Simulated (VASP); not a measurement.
# CdSe (P6_3mc) in VASP: a series of runs

The runs below take CdSe through single point, with PBE, r2SCAN.

Program: VASP 6.6.1. These are calculated values, not measurements. Logs are shortened: lines on timing, memory, paths and dates and some standing lists are left out, and cuts for length are marked.

**What was measured.**

A printed reference work, data compilation reports, for a bulk crystal of CdSe at 2 K: band gap 1.841 eV.

The runs below are set against these values where they give the same quantity.

## 1. The cell of the first run

Symmetry: P6_3mc, No. 186, hexagonal system. Conventional cell: a = 4.341 Å, b = 4.341 Å, c = 6.944 Å, α = 90.00°, β = 90.00°, γ = 120.00°. Within 3.5 Å of Cd (site symmetry 3m) lie 4 Se at 2.64 Å. Within 3.5 Å of Se (site symmetry 3m) lie 4 Cd at 2.64 Å.

## 2. Single point, PBE (uniaxial z strain -1.9%)

Contents of INCAR:

```
PREC = Accurate ; ENCUT = 520
EDIFF = 1E-7 ; ISMEAR = -1
SIGMA = 0.02 ; LREAL = False
LASPH = True ; NELM = 80
ALGO = Normal ; ISIF = 2
LWAVE = False ; LCHARG = True
GGA = PE ; LELF = True
LVHAR = True ; NBANDS = 26
```

Contents of KPOINTS:

```
regular mesh
0
Gamma
  12 12 4
```

Contents of POSCAR:

```
CdSe
1.0
    4.3407184386      0.0000000000      0.0000000000
   -2.1703592193      3.7591724385      0.0000000000
    0.0000000000      0.0000000000      6.9436235693
Cd Se
2 2
Direct
    0.3333333333      0.6666666667      0.0023317363
    0.6666666667      0.3333333333      0.5023317363
    0.3333333333      0.6666666667      0.3826682637
    0.6666666667      0.3333333333      0.8826682637
```

Potentials or basis: VASP PAW PBE potentials, release 64 (Cd, Se).

On the command line:

```sh
> cat potpaw_PBE.64/Cd/POTCAR potpaw_PBE.64/Se/POTCAR > POTCAR
> mpirun -np 1 vasp_std > vasp.out
```

OUTCAR:

```text
PREC = Accurate
   ENCUT = 520
   EDIFF = 1E-7
   ISMEAR = -1
   LREAL = False
   LASPH = True
   NELM = 80
   ISIF = 2
   GGA = PE

 ion  position               nearest neighbor table
   1  0.333  0.667  0.002-   4 2.64   4 2.64   4 2.64   3 2.64
   2  0.667  0.333  0.502-   3 2.64   3 2.64   3 2.64   4 2.64
   3  0.333  0.667  0.383-   2 2.64   2 2.64   2 2.64   1 2.64
   4  0.667  0.333  0.883-   1 2.64   1 2.64   1 2.64   2 2.64

  LATTYP: Found a hexagonal cell.
 ALAT       =     4.3407184386
 C/A-ratio  =     1.5996484609

  Lattice vectors:

 A1 = (   4.3407184386,   0.0000000000,   0.0000000000)
 A2 = (  -2.1703592193,   3.7591724385,   0.0000000000)
 A3 = (   0.0000000000,   0.0000000000,   6.9436235693)

Analysis of symmetry for initial positions (statically):
=====================================================================
 Subroutine PRICEL returns:
 Original cell was already a primitive cell.

 Routine SETGRP: Setting up the symmetry group for a
 hexagonal supercell.

 Subroutine GETGRP returns: Found 12 space group operations
 (whereof  6 operations were pure point group operations)
 out of a pool of 24 trial point group operations.

The static configuration has the point symmetry C_3v.
 The point group associated with its full space group is C_6v.

Analysis of symmetry for dynamics (positions and initial velocities):
=====================================================================
 Subroutine PRICEL returns:
 Original cell was already a primitive cell.

 Routine SETGRP: Setting up the symmetry group for a
 hexagonal supercell.

 Subroutine GETGRP returns: Found 12 space group operations
 (whereof  6 operations were pure point group operations)
 out of a pool of 24 trial point group operations.

The dynamic configuration has the point symmetry C_3v.
 The point group associated with its full space group is C_6v.

 Subroutine INISYM returns: Found 12 space group operations
 (whereof  6 operations are pure point group operations),
 and found     1 'primitive' translations

----------------------------------------------------------------------------------------

                                     Primitive cell

  volume of cell :     113.3026

  direct lattice vectors                    reciprocal lattice vectors
     4.340718439  0.000000000  0.000000000     0.230376610  0.133007998  0.000000000
    -2.170359219  3.759172438  0.000000000     0.000000000  0.266015996  0.000000000
     0.000000000  0.000000000  6.943623569     0.000000000  0.000000000  0.144017024

  length of vectors
     4.340718439  4.340718439  6.943623569     0.266015996  0.266015996  0.144017024

  position of ions in fractional coordinates (direct lattice)
     0.333333333  0.666666667  0.002331736
     0.666666667  0.333333333  0.502331736
     0.333333333  0.666666667  0.382668264
     0.666666667  0.333333333  0.882668264

  ion indices of the primitive-cell ions
   primitive index   ion index
                 1           1
                 2           2
                 3           3
                 4           4

----------------------------------------------------------------------------------------

 KPOINTS: regular mesh

Automatic generation of k-mesh.
 Grid dimensions read from file:
 generate k-points for:   12   12    4

 Generating k-lattice:

  Cartesian coordinates                     Fractional coordinates (reciprocal lattice)
     0.019198051  0.011084000  0.000000000     0.083333333  0.000000000  0.000000000
     0.000000000  0.022168000  0.000000000     0.000000000  0.083333333  0.000000000
     0.000000000  0.000000000  0.036004256     0.000000000  0.000000000  0.250000000

  Length of vectors
     0.022168000  0.022168000  0.036004256

  Shift w.r.t. Gamma in fractional coordinates (k-lattice)
     0.000000000  0.000000000  0.000000000

 Subroutine IBZKPT returns following result:
 ===========================================

 Found     57 irreducible k-points:

 Following reciprocal coordinates:
            Coordinates               Weight
  0.000000  0.000000  0.000000      1.000000
  0.083333  0.000000  0.000000      6.000000
  0.166667 -0.000000  0.000000      6.000000
  0.250000 -0.000000  0.000000      6.000000
  0.333333  0.000000  0.000000      6.000000
  0.416667  0.000000  0.000000      6.000000
[... 16 lines left out ...]
  0.250000 -0.000000  0.250000     12.000000
  0.333333  0.000000  0.250000     12.000000
 [... further k-points ...]
   k-points           NKPTS =     57   k-points in BZ     NKDIM =     57   number of bands    NBANDS=     26
   number of dos      NEDOS =    301   number of ions     NIONS =      4
   total plane-waves  NPLWV =  55296
   dimension x,y,z NGX =    32 NGY =   32 NGZ =   54
   dimension x,y,z NGXF=    64 NGYF=   64 NGZF=  108
   ions per type =               2   2
   NGX,Y,Z   is equivalent  to a cutoff of  12.26, 12.26, 12.93 a.u.
   NGXF,Y,Z  is equivalent  to a cutoff of  24.51, 24.51, 25.86 a.u.
[... 56 lines left out ...]

 E-fermi :   1.2260     XC(G=0):  -8.8466

 val. band max:        0.8907281842   @ k =   0.0000   0.0000   0.0000
 cond. band min:       1.5466708590   @ k =   0.0000   0.0000   0.0000
 fundamental gap:      0.6559426748
 Fermi energy:         1.2260210579

 k-point     1 :       0.0000    0.0000    0.0000
  band No.  band energies     occupation
      1     -11.6707      2.00000
      2     -11.2875      2.00000
      3      -7.0087      2.00000
      4      -7.0087      2.00000
      5      -7.0040      2.00000
      6      -6.9434      2.00000
[... 18 lines left out ...]
     25       7.8532      0.00000
     26       8.7037      0.00000

 k-point     2 :       0.0833    0.0000    0.0000
  band No.  band energies     occupation
      1     -11.6496      2.00000
      2     -11.2781      2.00000
      3      -7.0037      2.00000
      4      -7.0007      2.00000
      5      -6.9867      2.00000
      6      -6.9343      2.00000
[... 18 lines left out ...]
     25       8.0198      0.00000
     26       8.5541      0.00000

 k-point     3 :       0.1667   -0.0000    0.0000
  band No.  band energies     occupation
      1     -11.5906      2.00000
      2     -11.2535      2.00000
      3      -6.9847      2.00000
      4      -6.9799      2.00000
      5      -6.9406      2.00000
      6      -6.9056      2.00000
[... 18 lines left out ...]
     25       8.2051      0.00000
     26       8.4802      0.00000

 k-point     4 :       0.2500   -0.0000    0.0000
  band No.  band energies     occupation
      1     -11.5062      2.00000
      2     -11.2227      2.00000
      3      -6.9619      2.00000
      4      -6.9544      2.00000
      5      -6.8774      2.00000
      6      -6.8630      2.00000
[... 18 lines left out ...]
     25       8.3079      0.00000
     26       8.9891      0.00000

 k-point     5 :       0.3333    0.0000    0.0000
  band No.  band energies     occupation
      1     -11.4153      2.00000
      2     -11.1975      2.00000
      3      -6.9436      2.00000
      4      -6.9334      2.00000
      5      -6.8297      2.00000
      6      -6.8233      2.00000
[... 18 lines left out ...]
     25       8.7827      0.00000
     26       9.1152      0.00000

 k-point     6 :       0.4167    0.0000    0.0000
  band No.  band energies     occupation
      1     -11.3405      2.00000
      2     -11.1868      2.00000
      3      -6.9332      2.00000
      4      -6.9213      2.00000
      5      -6.7952      2.00000
      6      -6.7923      2.00000
[... 427 lines left out ...]
 k-point    21 :       0.0833    0.0000    0.2500
  band No.  band energies     occupation
      1     -11.5942      2.00000
      2     -11.3308      2.00000
      3      -6.9933      2.00000
      4      -6.9932      2.00000
      5      -6.9526      2.00000
      6      -6.9452      2.00000
[... 18 lines left out ...]
     25       7.7172      0.00000
     26       8.1565      0.00000

 k-point    22 :       0.1667   -0.0000    0.2500
  band No.  band energies     occupation
      1     -11.5395      2.00000
      2     -11.3005      2.00000
      3      -6.9724      2.00000
      4      -6.9706      2.00000
      5      -6.9273      2.00000
      6      -6.9165      2.00000
[... 18 lines left out ...]
     25       8.1621      0.00000
     26       8.2423      0.00000

 k-point    23 :       0.2500   -0.0000    0.2500
  band No.  band energies     occupation
      1     -11.4622      2.00000
      2     -11.2611      2.00000
      3      -6.9520      2.00000
      4      -6.9419      2.00000
      5      -6.8909      2.00000
      6      -6.8773      2.00000
[... 18 lines left out ...]
     25       8.3055      0.00000
     26       8.7913      0.00000

 k-point    24 :       0.3333    0.0000    0.2500
  band No.  band energies     occupation
      1     -11.3801      2.00000
      2     -11.2257      2.00000
      3      -6.9380      2.00000
      4      -6.9170      2.00000
      5      -6.8573      2.00000
      6      -6.8387      2.00000
[... 18 lines left out ...]
     25       8.4354      0.00000
     26       9.4737      0.00000

 [... further k-points ...]
[... 5 lines left out ...]
  --------------------------------------------------------------------------------------
  -------------------------------------------------------------------------------------
  Total        1.7661205      1.7661205      2.3584569      0.0000000      0.0000000      0.0000000
  in kB       24.9741595     24.9741595     33.3502037      0.0000000      0.0000000      0.0000000
  external PRESSURE =      27.7661742 kB  Pullay stress =       0.0000000 kB

 VOLUME and BASIS-vectors are now :
 -----------------------------------------------------------------------------
  energy-cutoff  :      520.00
  volume of cell :      113.30
      direct lattice vectors                 reciprocal lattice vectors
     4.340718439  0.000000000  0.000000000     0.230376610  0.133007998  0.000000000
    -2.170359219  3.759172438  0.000000000     0.000000000  0.266015996  0.000000000
     0.000000000  0.000000000  6.943623569     0.000000000  0.000000000  0.144017024

 POSITION                                       TOTAL-FORCE (eV/Angst)
 -----------------------------------------------------------------------------------
     -0.00000      2.50611      0.01619         0.000000      0.000000     -0.000606
      2.17036      1.25306      3.48800        -0.000000      0.000000     -0.000606
     -0.00000      2.50611      2.65710        -0.000000      0.000000      0.000606
      2.17036      1.25306      6.12892        -0.000000     -0.000000      0.000606
 -----------------------------------------------------------------------------------
    total drift:                               -0.000000     -0.000000      0.000043

  FREE ENERGIE OF THE ION-ELECTRON SYSTEM (eV)
  ---------------------------------------------------
  free  energy   TOTEN  =       -10.9388555327 eV

  energy  without entropy=      -10.9388555325  energy(sigma->0) =      -10.93885553
```

It took 2.4 min on 1 thread of Intel Xeon Platinum 8488C (Sapphire Rapids), shared host; peak memory 0.31 GiB.

Results:

```
Free energy            : -10.9389 eV
Pressure               : 2.8 GPa
Band gap on the k mesh : 0.66 eV
```

Caveat: the cell differs from its parent crystal (uniaxial z strain -1.9%); semilocal functionals underestimate gaps, and a narrow one can read as zero.

## 3. Single point, PBE

This run uses another cell than the first one, of 28.87 Å³/atom.

Contents of INCAR:

```
SYSTEM = CdSe
ALGO = Normal ; EDIFF = 1E-6
ENCUT = 520 ; GGA = PE
ISIF = 2 ; ISMEAR = -1
LASPH = .TRUE. ; LCHARG = .FALSE.
LREAL = .FALSE. ; LWAVE = .FALSE.
NBANDS = 26 ; NELM = 80
PREC = Accurate ; SIGMA = 0.02
```

Contents of KPOINTS:

```
k-points
0
G
  12 12 4
  0 0 0
```

Contents of POSCAR:

```
CdSe
1.0
    4.3407184386      0.0000000000      0.0000000000
   -2.1703592193      3.7591724385      0.0000000000
    0.0000000000      0.0000000000      7.0766648688
Cd Se
2 2
Direct
    0.3333333333      0.6666666667      0.0045236758
    0.6666666667      0.3333333333      0.5045236758
    0.3333333333      0.6666666667      0.3804763242
    0.6666666667      0.3333333333      0.8804763242
```

Potentials or basis: VASP PAW PBE potentials, release 64 (Cd, Se).

On the command line:

```sh
> cat potpaw_PBE.64/Cd/POTCAR potpaw_PBE.64/Se/POTCAR > POTCAR
> mpirun -np 1 vasp_std > vasp.out
```

Run time: 1.9 min. Hardware: 1 thread of Intel Xeon Platinum 8488C (Sapphire Rapids), shared host; peak memory 0.31 GiB.

Results (log left out):

```yaml
Free_energy: -10.9735 eV
Pressure: 1.7 GPa
Band_gap_on_the_k_mesh: 0.61 eV
```

Levels at points of the mesh, in eV from the valence-band top:
```tsv
k point	band 15	band 16	band 17	band 18	band 19	band 20	band 21	band 22
(0.00, 0.00, 0.00)	-0.73	-0.04	0.00	0.00	0.61	2.17	5.86	5.86
(0.50, 0.00, 0.00)	-2.55	-1.77	-1.27	-0.72	3.16	3.33	4.78	6.06
(0.00, 0.00, 0.50)	-0.38	-0.38	-0.38	-0.38	2.32	2.32	5.82	5.82
(0.50, 0.00, 0.50)	-1.30	-1.30	-1.29	-1.29	2.92	2.92	4.84	4.84
```

Caveat: semilocal functionals underestimate gaps, and a narrow one can read as zero.

## 4. Single point, r2SCAN (uniaxial z strain -1.9%)

Contents of POSCAR:

```
CdSe
1.0
    4.3407184386      0.0000000000      0.0000000000
   -2.1703592193      3.7591724385      0.0000000000
    0.0000000000      0.0000000000      6.9436235693
Cd Se
2 2
Direct
    0.3333333333      0.6666666667      0.0023317363
    0.6666666667      0.3333333333      0.5023317363
    0.3333333333      0.6666666667      0.3826682637
    0.6666666667      0.3333333333      0.8826682637
```

Contents of INCAR.step1:

```
ALGO = Normal
EDIFF = 1E-4
ENCUT = 520
GGA = PE
ISMEAR = 0
LASPH = True
LCHARG = False
LREAL = False
LWAVE = True
NBANDS = 26
NELM = 80
PREC = Accurate
SIGMA = 0.01
```

Contents of INCAR.step2:

```
ALGO = Normal
EDIFF = 1E-6
ENCUT = 520
ISIF = 2
ISMEAR = 0
ISTART = 1
LASPH = True
LCHARG = False
LMIXTAU = True
LREAL = False
LWAVE = False
METAGGA = R2SCAN
NBANDS = 26
NELM = 80
PREC = Accurate
SIGMA = 0.01
```

Contents of KPOINTS:

```
k-points
0
Gamma
  12 12 4
```

On the command line:

```sh
> cat potpaw_PBE.64/Cd/POTCAR potpaw_PBE.64/Se/POTCAR > POTCAR
> cp INCAR.step1 INCAR
> mpirun -np 1 vasp_std > vasp.out
> cp INCAR.step2 INCAR
> mpirun -np 1 vasp_std > vasp.out
```

Run time: 6.2 min. Hardware: 1 thread of Intel Xeon Platinum 8488C (Sapphire Rapids), shared host; peak memory 0.33 GiB.

Results (log left out):

```yaml
Free_energy: -71.8187 eV
Pressure: 1.3 GPa
Band_gap_on_the_k_mesh: 1.15 eV
```

Stress tensor (GPa, compression positive):
```
1.00 0.00 0.00
0.00 1.00 0.00
0.00 0.00 1.84
```

Levels at points of the mesh, in eV from the valence-band top:
```
           k point  band 16  band 17  band 18  band 19  band 20  band 21
(0.00, 0.00, 0.00)    -0.03    -0.03     0.00     1.15     2.51     6.30
(0.50, 0.00, 0.00)    -1.92    -1.30    -0.79     3.61     3.69     5.17
(0.00, 0.00, 0.50)    -0.44    -0.44    -0.44     2.77     2.77     6.34
(0.50, 0.00, 0.50)    -1.39    -1.29    -1.29     3.38     3.38     5.27
```

Caveat: the cell differs from its parent crystal (uniaxial z strain -1.9%); the PAW data sets were made with another functional, which shifts forces and pressure a little.

## 5. Single point, r2SCAN

This run uses another cell than the first one, of 28.87 Å³/atom.

Contents of POSCAR:

```
CdSe
1.0
    4.3407184386      0.0000000000      0.0000000000
   -2.1703592193      3.7591724385      0.0000000000
    0.0000000000      0.0000000000      7.0766648688
Cd Se
2 2
Direct
    0.3333333333      0.6666666667      0.0045236758
    0.6666666667      0.3333333333      0.5045236758
    0.3333333333      0.6666666667      0.3804763242
    0.6666666667      0.3333333333      0.8804763242
```

INCAR.step1: that of step 4 with these lines changed.

```diff
@@ -10,3 +10,3 @@
 NBANDS = 26
-NELM = 80
+NELM = 60
 PREC = Accurate
```

INCAR.step2: that of step 4 with these lines changed.

```diff
@@ -1,3 +1,3 @@
 ALGO = Normal
-EDIFF = 1E-6
+EDIFF = 1E-7
 ENCUT = 520
@@ -13,3 +13,3 @@
 NBANDS = 26
-NELM = 80
+NELM = 60
 PREC = Accurate
```

KPOINTS is that of step 4.

On the command line:

```sh
> cat potpaw_PBE.64/Cd/POTCAR potpaw_PBE.64/Se/POTCAR > POTCAR
> cp INCAR.step1 INCAR
> mpirun -np 1 vasp_std > vasp.out
> cp INCAR.step2 INCAR
> mpirun -np 1 vasp_std > vasp.out
```

Wall time 8.2 min (1 thread of Intel Xeon Platinum 8488C (Sapphire Rapids), shared host); peak memory 0.33 GiB.

The run converged. Its results:

```yaml
Free_energy: -71.8329 eV
Pressure: 0.2 GPa
Band_gap_on_the_k_mesh: 1.09 eV
```

Levels at points of the mesh, in eV from the valence-band top:
```tsv
k point	band 14	band 15	band 16	band 17	band 18	band 19	band 20	band 21	band 22	band 23
(0.00, 0.00, 0.00)	-0.74	-0.74	-0.04	0.00	0.00	1.09	2.64	6.38	6.38	6.69
(0.50, 0.00, 0.00)	-3.53	-2.58	-1.80	-1.28	-0.73	3.63	3.71	5.10	6.55	6.93
(0.00, 0.00, 0.50)	-2.56	-0.38	-0.38	-0.38	-0.38	2.78	2.78	6.27	6.27	6.76
(0.50, 0.00, 0.50)	-4.10	-1.31	-1.31	-1.31	-1.31	3.33	3.33	5.27	5.27	8.12
```

Caveat: the PAW data sets were made with another functional, which shifts forces and pressure a little.

## 6. Overview

```tsv
level	cell	smearing	gap on the mesh (eV)	pressure (GPa)
PBE	a = 4.341, b = 4.341, c = 6.944 Å, angles 90.0, 90.0, 120.0°, 4 atoms, atomic positions A	fermi-dirac 0.02 eV	0.66	2.8
PBE	a = 4.341, b = 4.341, c = 7.077 Å, angles 90.0, 90.0, 120.0°, 4 atoms, atomic positions B	fermi-dirac 0.02 eV	0.61	1.7
r2SCAN	a = 4.341, b = 4.341, c = 6.944 Å, angles 90.0, 90.0, 120.0°, 4 atoms, atomic positions A	gaussian 0.01 eV	1.15	1.3
r2SCAN	a = 4.341, b = 4.341, c = 7.077 Å, angles 90.0, 90.0, 120.0°, 4 atoms, atomic positions B	gaussian 0.01 eV	1.09	0.2
```

Alike in all rows: task single point; potentials or basis VASP PAW PBE potentials, release 64 (Cd, Se); no spin polarisation; k mesh 12 × 12 × 4; cutoff (eV) 520.

Caveats: semilocal functionals underestimate gaps, and a narrow one can read as zero (at least some runs); the PAW data sets were made with another functional, which shifts forces and pressure a little (at least some runs).

Total energies depend on the potentials used, so only differences within one code and one set of settings carry meaning.

## 7. How close it comes

Step 5. A measured gap of CdSe is 1.841 eV (2 K; a printed reference work, data compilation); the calculated 1.09 eV misses it by -0.75 eV. Spin-orbit coupling on Cd, Se is left out. The value is that of r2SCAN on a finite k mesh, which can miss the band edges, without temperature or zero-point motion.
